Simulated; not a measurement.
Cd2TeSe, ordered on the zincblende lattice (P-4m2) with 4 atoms a cell, relaxed with r2SCAN: 5 runs, each a calculation of independent-particle optics. Space group P-4m2 (No. 115), tetragonal; conventional cell a = 4.496 Å, c = 6.323 Å, 31.96 Å³ an atom. Se is surrounded by 4 Cd at 2.68 Å; Cd is surrounded by 2 Se at 2.68 Å and 2 Te at 2.81 Å; Te is surrounded by 4 Cd at 2.81 Å. No spin polarisation and no zero-point or thermal motion; the cell was built from a prototype and may be hypothetical.

```yaml
crystal:
  lattice:
    - [4.49627, 0.00000, 0.00000]
    - [0.00000, 4.49627, 0.00000]
    - [0.00000, 0.00000, 6.32311]
  atoms:
    - { symbol: Se, position: [0.00000, 0.00000, 0.00000] }
    - { symbol: Cd, position: [0.00000, 0.50000, 0.76786] }
    - { symbol: Te, position: [0.50000, 0.50000, 0.50000] }
    - { symbol: Cd, position: [0.50000, 0.00000, 0.23214] }
```

On meshes this coarse, single peaks can be features of the mesh. No local fields, no excitons; the zone sum runs over the cells of the mesh, and ε∞ includes the bands left out of the spectrum. Up to four peaks are listed, those above 15 % of the tallest and inside the complete range; the four can differ from row to row. Rows marked drawn have settings drawn at random (some not listed).

```json
{"functional": "PBE", "k mesh": "4×4×4", "broadening (eV)": "0.1", "scissors (eV)": "0.00", "range (eV)": "0–12", "settings": "chosen", "direct gap on the mesh before scissors (eV)": "0.45", "ε∞ xx": "9.17", "ε∞ yy": "9.17", "ε∞ zz": "9.11", "complete up to (eV)": "12.0", "tallest peaks of mean ε₂ (eV)": "3.70 4.70 4.85 6.20"}
{"functional": "r2SCAN", "k mesh": "4×4×4", "broadening (eV)": "0.1", "scissors (eV)": "0.00", "range (eV)": "0–12", "settings": "chosen", "direct gap on the mesh before scissors (eV)": "0.91", "ε∞ xx": "7.33", "ε∞ yy": "7.33", "ε∞ zz": "7.36", "complete up to (eV)": "12.0", "tallest peaks of mean ε₂ (eV)": "4.15 5.10 5.25 6.60"}
{"functional": "r2SCAN", "k mesh": "4×4×2", "broadening (eV)": "0.03", "scissors (eV)": "1.00", "range (eV)": "0.5–20", "settings": "drawn", "direct gap on the mesh before scissors (eV)": "0.91", "ε∞ xx": "6.11", "ε∞ yy": "6.11", "ε∞ zz": "6.14", "complete up to (eV)": "20.0", "tallest peaks of mean ε₂ (eV)": "4.00 5.20 6.20 7.60"}
{"functional": "r2SCAN", "k mesh": "4×4×2", "broadening (eV)": "0.15", "scissors (eV)": "0.30", "range (eV)": "0–10", "settings": "drawn", "direct gap on the mesh before scissors (eV)": "0.91", "ε∞ xx": "6.89", "ε∞ yy": "6.89", "ε∞ zz": "6.93", "complete up to (eV)": "10.0", "tallest peaks of mean ε₂ (eV)": "4.40 5.50 6.90 9.50"}
```

Q: Estimate from these rows what the further settings give.
```
functional  k mesh  broadening (eV)    scissors (eV)  range (eV)  settings
       PBE   4×4×4              0.1  0.86 (to HSE06)        0–12    chosen
```

A:
```
functional  k mesh  broadening (eV)    scissors (eV)  range (eV)  settings  direct gap on the mesh before scissors (eV)  ε∞ xx  ε∞ yy  ε∞ zz  complete up to (eV)  tallest peaks of mean ε₂ (eV)
       PBE   4×4×4              0.1  0.86 (to HSE06)        0–12    chosen                                         0.45   7.35   7.35   7.35                 12.0            4.55 5.55 5.75 7.05
```

Spin-orbit coupling is left out, which matters wherever the heavy atoms make up the band edges.

The PAW potentials are those of the set soft_1; totals can't be set beside those of other sets.

Run times: 5 timed runs behind this (inputs of 4 atoms) took 71 s to 2.9 min of wall time each (median 2.5 min), on 4 threads of Arm Neoverse N1. Launch command: `dft run input.yaml --threads 4 --pin off --max-ram 3686MiB --backend cpu --events-out ev --progress --plain --runs-dir out`. The hosts were shared, and the program was a development build.
